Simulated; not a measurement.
input.yaml

```yaml
crystal:
  lattice:
    - [0.0, 2.0138478626, 2.0138478626]
    - [2.0138478626, 0.0, 2.0138478626]
    - [2.0138478626, 2.0138478626, 0.0]
  atoms:
    - { symbol: Pd, position: [0.0, 0.0, 0.0], spin: 0.312 }
hamiltonian:
  xc: pbesol
  pseudopotentials:
    kind: paw
    paw:
      Pd: "pseudopotentials/Pd.paw"
basis:
  ecutwfc: 420
  fft_grid_basis: typed
kpoints:
  mp_grid: { grid: [23, 23, 23], shift: [0, 0, 0] }
magnetization:
  spin_polarized: true
scf:
  occupations: { method: fermi_dirac, width: 0.05 }
output:
  stress: true
```

and its output:

```
Warning: the record states the generating functional pbe (its physics header spells it `PBE`), which answers neither for hamiltonian.xc's functional nor for the pbesol family's — results may be inconsistent (PPs are generated against a specific XC)
Engine: dft, x86_64-unknown-linux-gnu
Pseudopotentials: kind: paw
Pseudopotential: Pd, paw, valence charge 18, recommended cutoff 420 eV (normal) 
Functional definition: PBEsol
  exchange = pbesol_x
  correlation = pbesol_c
Crystal: 1 atoms, lattice volume = 16.335 Å³
Basis set: ecut = 420 eV, 331 PW (Γ)
Bands: 14, of which v1, the nominal top of the filled ones, is band 9 counted from 1 (8 counted from 0)
Symmetry: 48 space group operations
Space group: Fm-3m (ITA 225), of the structure as read, at distance tolerance 2.5e-5 Å
Magnetic group: BNS 225.116 (UNI 1618), of the structure as read, at distance tolerance 2.5e-5 Å
k-points: 364 of 12167
Non-local potential: Pd, projectors of the file, l = 0: 2, l = 1: 2, l = 2: 2, l = 3: 1
PAW form: soft (Blöchl's): semilocal exchange-correlation on the pseudo side does not see the compensation charge
PAW frozen core: Pd, regenerated for the run's functional, and the local potential with it (the file was generated under x = pbe(κ = 0.804, μ = 0.2195149727645171), c = pbe(β = 0.06672455060314922))
PAW one-centre angular grid: Pd, 590 points (default); XC on 64 Gauss nodes
Initial density: superposition of atomic densities (chi_scale 0.1, normalization cell)
Starting moments: Σ|m| = 0.312 μB on 1 of 1 site
Initial wavefunctions: pseudopotential atomic-orbital guess
Functional: x = pbesol(κ = 0.804, μ = 0.12345679012345678), c = pbesol(β = 0.046)
SCF iter   1: F=—  HF=-6907.757710 eV  |F-HF|=—  |Δ(HF+E_count)|=         —  Δρ=8.53e-2 (↑8.53e-2 ↓7.98e-2)  dr2=4.67e0  dr2_m=4.05e-3  M=0.253 μB ∫|m|=0.257 μB  β_m=0.30  ethr=3.10e-3  ⟨swp⟩=5.4  Hψ=53232  notcnv=0
SCF iter   2: F=—  HF=-6906.924948 eV  |F-HF|=—  |Δ(HF+E_count)|=   8.33e-1  Δρ=4.75e-2 (↑4.75e-2 ↓4.48e-2)  dr2=1.47e0  dr2_m=2.18e-3  M=0.244 μB ∫|m|=0.253 μB  β_m=0.30  ethr=3.10e-3  ⟨swp⟩=2.6  Hψ=23375  notcnv=0  defer=346
spin-set hold released at iteration 2 (site moments show no strong build): the magnetisation degrees of freedom join the quasi-Newton model from the next iteration; the mixer history was kept
SCF iter   3: F=—  HF=-6906.550565 eV  |F-HF|=—  |Δ(HF+E_count)|=   3.74e-1  Δρ=1.51e-2 (↑1.24e-2 ↓1.51e-2)  dr2=5.00e-2  dr2_m=6.70e-4  M=0.256 μB ∫|m|=0.266 μB  β_m=0.30  ethr=3.10e-3  ⟨swp⟩=2.1  Hψ=17566  notcnv=0  defer=346
SCF iter   4: F=—  HF=-6906.547404 eV  |F-HF|=—  |Δ(HF+E_count)|=   3.16e-3  Δρ=3.56e-3 (↑3.56e-3 ↓1.81e-3)  dr2=8.20e-4  dr2_m=8.56e-4  M=0.269 μB ∫|m|=0.278 μB  β_m=0.61  ethr=2.78e-4  ⟨swp⟩=2.0  Hψ=25052  notcnv=0  defer=412
SCF iter   5: F=—  HF=-6906.548300 eV  |F-HF|=—  |Δ(HF+E_count)|=   8.96e-4  Δρ=1.25e-3 (↑1.25e-3 ↓1.18e-3)  dr2=1.29e-4  dr2_m=1.64e-4  M=0.270 μB ∫|m|=0.282 μB  β_m=0.80  ethr=4.55e-6  ⟨swp⟩=2.2  Hψ=14619  notcnv=0  defer=412
SCF iter   6: F=—  HF=-6906.548602 eV  |F-HF|=—  |Δ(HF+E_count)|=   3.02e-4  Δρ=4.45e-4 (↑4.45e-4 ↓3.44e-4)  dr2=1.57e-6  dr2_m=2.22e-5  M=0.274 μB ∫|m|=0.289 μB  β_m=0.90  ethr=7.17e-7  ⟨swp⟩=2.6  Hψ=16094  notcnv=0  defer=412
SCF iter   7: F=—  HF=-6906.548650 eV  |F-HF|=—  |Δ(HF+E_count)|=   4.88e-5  Δρ=4.19e-4 (↑4.19e-4 ↓2.12e-4)  dr2=9.17e-6  dr2_m=1.41e-5  M=0.281 μB ∫|m|=0.298 μB  β_m=0.95  ethr=5.56e-10  ⟨swp⟩=4.6  Hψ=34604  notcnv=0
SCF iter   8: F=—  HF=-6906.548674 eV  |F-HF|=—  |Δ(HF+E_count)|=   2.39e-5  Δρ=2.61e-5 (↑2.61e-5 ↓2.32e-5)  dr2=8.20e-8  dr2_m=7.59e-9  M=0.301 μB ∫|m|=0.319 μB  β_m=0.93  ethr=5.56e-10  ⟨swp⟩=2.9  Hψ=39214  notcnv=0
SCF iter   9: F=—  HF=-6906.548674 eV  |F-HF|=—  |Δ(HF+E_count)|=   1.45e-8  Δρ=4.82e-6 (↑4.82e-6 ↓1.97e-6)  dr2=5.67e-9  dr2_m=6.35e-10  M=0.301 μB ∫|m|=0.319 μB  β_m=0.97  ethr=4.56e-10  ⟨swp⟩=3.0  Hψ=26208  notcnv=0
SCF iter  10: F=-6906.548674 eV  HF=-6906.548674 eV  |F-HF|=6.73e-11  |Δ(HF+E_count)|=  8.46e-10  Δρ=9.51e-7 (↑9.51e-7 ↓2.66e-7)  dr2=1.16e-10  dr2_m=3.76e-11  M=0.301 μB ∫|m|=0.319 μB  ethr=3.15e-11  ⟨swp⟩=2.9  Hψ=21962  notcnv=0
SCF 1 converged in 10 iterations: F = -6906.548674 eV  dr2 = 1.16e-10
SCF converged after 10 iterations
Magnetization: 0.3008 μB (9.1504 up, 8.8496 down)
Absolute magnetization: 0.3193 μB (∫|ρ↑−ρ↓|, with the PAW one-centre terms)
Spin contamination: 0.0008 ħ² per cell (⟨S²⟩ above its minimum at these occupations)
Per-site moments (μB) at R_I (Å): [(0.30914253810240866, 1.1748045209360582)]
Free energy (F): -6906.548674 eV
Harris-Foulkes:  -6906.548674 eV  (|F-HF|=6.73e-11)
Internal energy: -6906.530105 eV  (E = F + TS)
E sigma→0 (E₀):  -6906.539389 eV
Entropy (-TS):   -0.018570 eV (-18.570 meV/atom)
Fermi energy:    17.091777 eV
--- Per-component energies (eV) ---
  E_band       = -179.502002
  E_kinetic    = 511.021007
  E_local      = -1890.374263  (includes V_loc(G=0)·N_el)
  E_nonlocal   = 219.548795
  E_hartree    = 759.650686
  E_xc         = -166.473549
  E_vxc        = -209.554586  (∫ρ·V_xc dr)
  E_paw        = -3684.765809  (= ΣΔE_a)
  E_vpaw       = -329.445045  (= ΣTr[D̂ρ^β])
  E_aug_tail   = 0.000155  (compensation charges beyond the density's cutoff)
  E_ewald      = -2655.439650
  E_core_change = 0.302524  (= ΣΔE_core)
  E_smearing   = -0.018570  (= −TS)
  E_closure    = 0.000000  (closes the sum)
  Σ components = -6906.548674   (vs F -6906.548674, Δ=0.00e0)
--- Stress (GPa, compression-positive) ---
      -16.959808       0.000000      -0.000000
        0.000000     -16.959808      -0.000000
       -0.000000      -0.000000     -16.959808
  P = ⅓ Tr σ = -16.9598 GPa (-169.598 kbar)
```

Run time: a run of the PBEsol equation of state behind this needed 3.5 s of wall time on 4 threads (processor not recorded). The program was a development build.
